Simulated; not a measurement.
Geometry optimisation: input, command and trajectory.

```yaml
crystal:
  lattice:
    - [4.0485382763, 0.0, 0.0]
    - [-2.0242691381, 3.5061369955, 0.0]
    - [0.0, 0.0, 4.2728120295]
  atoms:
    - { symbol: Ti, position: [0.0, 0.0, 0.5] }
    - { symbol: Ti, position: [0.3333333333, 0.6666666667, 0.0] }
    - { symbol: Ti, position: [0.6666666667, 0.3333333333, 0.0] }
    - { symbol: Re, position: [0.0, 0.0, 0.0] }
basis:
  ecutwfc: 500
kpoints:
  mp_grid: { grid: [6, 6, 4] }
hamiltonian:
  xc: r2scan
scf:
  occupations: { method: gaussian, width: 0.1 }
  lower_state_search: "off"
output:
  forces: true
  stress: true
  eigenvalues: true
relax:
  adjacent_minimum: "off"
  f_tol: 0.04
  max_steps: 70
  cell: { stress_tol: 0.4 }
```

```bash
dft run input.yaml --threads 1 --pin off --max-ram 2560MiB --backend cpu --events-out ev --progress --plain --runs-dir out
```

Level of theory: DFT r2SCAN, scalar-relativistic, plane waves, PAW.

Of 6 frames 6 are shown, positions in Å and forces in eV/Å; the SCF threshold varies from step to step. Steps run on the plane waves of an earlier cell, with a Pulay correction in the pressure. The basis is chosen afresh for the last frame, the zero of the energies, and at times for earlier ones too; energy and pressure step there, also at an unchanged geometry. Here that happened at step 6 (-4 meV/atom, 0.0 GPa); the frames before carry an error of that size.

```xyz
4
Lattice="4.0485 0.0000 0.0000 -2.0243 3.5061 0.0000 0.0000 0.0000 4.2728" Properties=species:S:1:pos:R:3:forces:R:3 pbc="T T T" step=1 free_energy_over_end_meV_per_atom=1084.41 pressure_GPa=68.74
Ti    0.0000    0.0000    2.1364    0.0000    0.0000    0.0000
Ti    0.0000    2.3374    0.0000    0.0000    0.0000    0.0000
Ti    2.0243    1.1687    0.0000    0.0000    0.0000    0.0000
Re    0.0000    0.0000    0.0000    0.0000    0.0000    0.0000
4
Lattice="4.2216 0.0000 0.0000 -2.1108 3.6561 0.0000 0.0000 0.0000 4.4813" Properties=species:S:1:pos:R:3:forces:R:3 pbc="T T T" step=2 free_energy_over_end_meV_per_atom=408.53 pressure_GPa=35.27
Ti    0.0000    0.0000    2.2406    0.0000    0.0000    0.0000
Ti    0.0000    2.4374    0.0000    0.0000    0.0000    0.0000
Ti    2.1108    1.2187    0.0000    0.0000    0.0000    0.0000
Re    0.0000    0.0000    0.0000    0.0000    0.0000    0.0000
4
Lattice="4.4190 0.0000 0.0000 -2.2095 3.8270 0.0000 0.0000 0.0000 4.6729" Properties=species:S:1:pos:R:3:forces:R:3 pbc="T T T" step=3 free_energy_over_end_meV_per_atom=67.39 pressure_GPa=11.24
Ti    0.0000    0.0000    2.3365    0.0000    0.0000    0.0000
Ti    0.0000    2.5513    0.0000    0.0000    0.0000    0.0000
Ti    2.2095    1.2757    0.0000    0.0000    0.0000    0.0000
Re    0.0000    0.0000    0.0000    0.0000    0.0000    0.0000
4
Lattice="4.5375 0.0000 0.0000 -2.2687 3.9296 0.0000 0.0000 0.0000 4.7505" Properties=species:S:1:pos:R:3:forces:R:3 pbc="T T T" step=4 free_energy_over_end_meV_per_atom=7.59 pressure_GPa=2.20
Ti    0.0000    0.0000    2.3753    0.0000    0.0000    0.0000
Ti    0.0000    2.6197    0.0000    0.0000    0.0000    0.0000
Ti    2.2687    1.3099    0.0000    0.0000    0.0000    0.0000
Re    0.0000    0.0000    0.0000    0.0000    0.0000    0.0000
4
Lattice="4.5855 0.0000 0.0000 -2.2928 3.9712 0.0000 0.0000 0.0000 4.7515" Properties=species:S:1:pos:R:3:forces:R:3 pbc="T T T" step=5 free_energy_over_end_meV_per_atom=3.85 pressure_GPa=-0.19
Ti    0.0000    0.0000    2.3757    0.0000    0.0000    0.0000
Ti    0.0000    2.6475    0.0000    0.0000    0.0000    0.0000
Ti    2.2928    1.3237    0.0000    0.0000    0.0000    0.0000
Re    0.0000    0.0000    0.0000    0.0000    0.0000    0.0000
4
Lattice="4.5855 0.0000 0.0000 -2.2928 3.9712 0.0000 0.0000 0.0000 4.7515" Properties=species:S:1:pos:R:3:forces:R:3 pbc="T T T" step=6 free_energy_over_end_meV_per_atom=0.00 pressure_GPa=-0.18
Ti    0.0000    0.0000    2.3757    0.0000    0.0000    0.0000
Ti    0.0000    2.6475    0.0000    0.0000    0.0000    0.0000
Ti    2.2928    1.3237    0.0000    0.0000    0.0000    0.0000
Re    0.0000    0.0000    0.0000    0.0000    0.0000    0.0000
```

The start puts this composition into another compound's structure type, which needn't suit it. The cell swells from 15.2 to 21.6 Å³ an atom, so the end can be far from any stable crystal. At the end the space group is P6/mmm (tolerance 0.05 Å).

It took 45 s on 1 thread of Intel(R) Xeon(R) Platinum 8375C CPU @ 2.90GHz (Ice Lake) (shared host), peak memory 0.66 GiB.

The k mesh is coarse. Spin–orbit coupling is left out, which can shift energies with elements as heavy as these.